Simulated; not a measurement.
# AlAgSe2: input and output

Input file of the program:

```yaml
crystal:
  lattice:
    - [0.0, 5.969099, 0.0]
    - [5.969099, 0.0, 0.0]
    - [2.98455, 2.98455, -5.607881]
  atoms:
    - { symbol: Al, position: [0.5, 0.5, 0.0] }
    - { symbol: Al, position: [0.25, 0.75, 0.5] }
    - { symbol: Ag, position: [0.0, 0.0, 0.0] }
    - { symbol: Ag, position: [0.75, 0.25, 0.5] }
    - { symbol: Se, position: [0.375, 0.385, 0.75] }
    - { symbol: Se, position: [0.615, 0.125, 0.25] }
    - { symbol: Se, position: [0.875, 0.865, 0.75] }
    - { symbol: Se, position: [0.135, 0.625, 0.25] }
  symmetry: { tolerance: 0.0003 }
kpoints:
  mp_grid: { grid: [5, 5, 5], shift: [0, 0, 0] }
  band_path:
    path:
      - [0.0, 0.0, 0.0]
      - [0.5, 0.5, 0.5]
      - [0.5, 0.5, 0.25]
      - [0.0, 0.5, 0.0]
      - [0.0, 0.0, 0.0]
      - [0.0, 0.0, -0.5]
      - [0.0, 0.35837824, -0.32081088]
      - [0.0, 0.64162176, 0.32081088]
      - [0.0, 0.0, 0.0]
      - [0.5, 0.5, 0.5]
      - [0.35837824, 0.64162176, 0.5]
    npoints: 6
magnetization:
  spin_polarized: false
scf:
  occupations: { method: fermi_dirac }
  lower_state_search: "off"
  max_iter: 200
hamiltonian:
  pseudopotentials: { kind: paw }
  xc: pbe
basis:
  ecutwfc: 420
  fft_grid_basis: typed
output:
  forces: true
  stress: true
  eigenvalues: true
  bader: true
  populations: true
  elf: true
  write_potential: true
  volumetric_format: npy
  dos:
    e_range: [-12, 8]
    de: 0.05
    projected: { site_lists: { Ag: [Ag], Al: [Al], Se: [Se] } }
checkpoint:
  read: saved_state
```

The run starts from an earlier solution of this cell. 

Parts of the output:

```
Pseudopotentials: kind: paw
Pseudopotential: Al, paw, valence charge 3, recommended cutoff 420 eV (normal), Al.paw
Pseudopotential: Ag, paw, valence charge 19, recommended cutoff 420 eV (normal), Ag.paw
Pseudopotential: Se, paw, valence charge 16, recommended cutoff 420 eV (normal), Se.paw
Functional definition: PBE
  exchange = pbe_x(kappa = kappa, mu = beta*pi^2/3)
  correlation = pbe_c(beta = beta)
Crystal: 8 atoms, lattice volume = 199.810 Å³
Basis set: ecut = 420 eV, 3903 PW (Γ), exchange–correlation on 80×80×96 points (8 copies of the dense FFT grid, shifted against one another)
Bands: 65, of which v1, the nominal top of the filled ones, is band 54 counted from 1 (53 counted from 0)
Symmetry: 8 space group operations
Space group: I-42d (ITA 122), of the structure as read, at distance tolerance 1.8e-3 Å
k-points: 18 of 125 (time reversal used)
Initial density: read from a saved state, or passed on in memory by an earlier SCF of this step, an earlier step, the calling program or the single point that the run made first
Functional: x = pbe(κ = 0.804, μ = 0.2195), c = pbe(β = 0.0667)
SCF iter   1: F=—  Δρ=4.37e-4  dr2=3.64e-4
SCF iter   2: F=—  Δρ=2.26e-4  dr2=7.52e-5
SCF iter   3: F=—  Δρ=1.02e-4  dr2=2.15e-5
SCF iter   4: F=—  Δρ=2.16e-5  dr2=1.09e-6
SCF iter   5: F=-38137.0152 eV  Δρ=4.97e-6  dr2=5.94e-8
Free energy (F): -38137.0152 eV
Harris-Foulkes:  -38137.0152 eV  (|F-HF|=8.57e-8)
Internal energy: -38137.0138 eV  (E = F + TS)
E sigma→0 (E₀):  -38137.0145 eV
Entropy (-TS):   -0.0014 eV (-0.171 meV/atom)
Fermi energy:    7.6840 eV
--- Per-component energies (eV) ---
  E_band       = -2369.3446
  E_kinetic    = 1574.3414
  E_local      = -18179.4524  (includes V_loc(G=0)·N_el)
  E_nonlocal   = -2200.1560
  E_hartree    = 8656.3290
  E_xc         = -864.1273
  E_vxc        = -917.9987  (∫ρ·V_xc dr)
  E_paw        = -16386.6982  (= ΣΔE_a)
  E_vpaw       = 41.2640  (= ΣTr[D̂ρ^β])
  E_aug_tail   = -0.0017  (compensation charges beyond the density's cutoff)
  E_ewald      = -10737.2485
  E_smearing   = -0.0014  (= −TS)
--- Stress (GPa, compression-positive) ---
        0.1569       0.0000       0.0000
        0.0000       0.1569       0.0000
        0.0000       0.0000       0.5629
  P = ⅓ Tr σ = 0.2922 GPa (2.922 kbar)
--- Löwdin populations: 8 sites ---
  site symbol       q [e]
     0     Al      2.5157
     1     Al      2.5157
     2     Ag     18.4438
     3     Ag     18.4438
     4     Se     16.4066
     5     Se     16.4066
     6     Se     16.4066
     7     Se     16.4066
  spilling = 0.0042 (of n_electrons = 108.0000)
--- Bader charges: 8 sites ---
  site symbol  charge [e]  shift [e]
     0     Al      2.0194     0.0011
     1     Al      2.0193     0.0011
     2     Ag      0.2568     0.0036
     3     Ag      0.2568     0.0036
     4     Se     -1.1381     0.0013
     5     Se     -1.1381     0.0013
     6     Se     -1.1381     0.0013
     7     Se     -1.1381     0.0013
```

Origin: a known structure type with other elements, at an estimated volume, so it need not be a known compound.

Time and hardware: the run behind this (8 atoms in its input) took 88 s of wall time on one thread (processor not recorded). The program was a development build.
